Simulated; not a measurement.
An ordered 4-atom cell of Ca2TeS on the rocksalt lattice (P4/mmm), relaxed with r2SCAN, was run under altered settings. All numbers are computed, without spin polarisation but where a row says otherwise.

```
CELL_PARAMETERS angstrom
4.29734 0.00000 0.00000
0.00000 4.29734 0.00000
0.00000 0.00000 6.07693
ATOMIC_POSITIONS crystal
S 0.00000 0.00000 0.00000
Ca 0.00000 0.00000 0.50000
Te 0.50000 0.50000 0.50000
Ca 0.50000 0.50000 0.00000
```

The base run's other keys:
```yaml
kpoints:
  mp_grid: { grid: [4, 4, 2] }
hamiltonian:
  xc: hse06
scf:
  occupations: { method: fixed }
  n_extra_bands: 5
```

It takes 14 iterations with 2173 plane waves at 420 eV and 12 k points, and leaves a mean stress of +0.17 GPa. The gap over this mesh is 2.653 eV. It ran on 4 threads of Arm Neoverse N1 (shared host).

Outcomes, with energy and stress as changes against the base:
```tsv
setting	outcome	ΔF (meV/atom)	Δ mean stress (GPa)	gap on the mesh (eV)	iterations	wall time
PBE hybrid, exx coeff 0.2, omega 0.2078 1/Å	converged	–	+0.1	2.474	13	26 s
PBE hybrid, exx coeff 0.35, unscreened	converged	–	-0.2	3.972	17	30 s
scf.convergence.dr2_threshold: 0.0001	converged, warned	0.0	0.0	2.653	16	29 s
accuracy: high	converged	0.0	0.0	2.653	14	27 s
```
A dash marks a value that wasn't obtained or can't be compared. Stress is positive in compression. The base took 26 s. The base's mesh is coarse for a hybrid, so its own values aren't converged.

- PBE hybrid, exx coeff 0.2, omega 0.2078 1/Å. That is 20 % exact exchange, screened with ω = 0.2078 1/Å, against HSE06's 25 % screened at 0.208 1/Å. The mean stress moves by +0.1 GPa and the gap on the mesh by -0.179 eV (to 2.474). Totals of different functionals aren't comparable.
- PBE hybrid, exx coeff 0.35, unscreened. That is 35 % exact exchange, at all ranges, against HSE06's 25 % screened at 0.208 1/Å. The mean stress moves by -0.2 GPa and the gap on the mesh by +1.319 eV (to 3.972). Totals of different functionals aren't comparable.
- scf.convergence.dr2_threshold: 0.0001. It converges in 16 iterations against the base's 14. Even so loose a threshold leaves the results unchanged here, which can't be counted on. Warned: force scf threshold loose.

Within 1 meV an atom, 0.1 GPa and 0.005 eV of the base stay: scf.convergence.dr2_threshold: 0.0001; accuracy: high.

No spin-orbit coupling is included; it can move band edges with weight on the heavy atoms by tenths of an eV.

The meshes of the hybrids are coarse, so their gaps aren't converged to the digits shown.
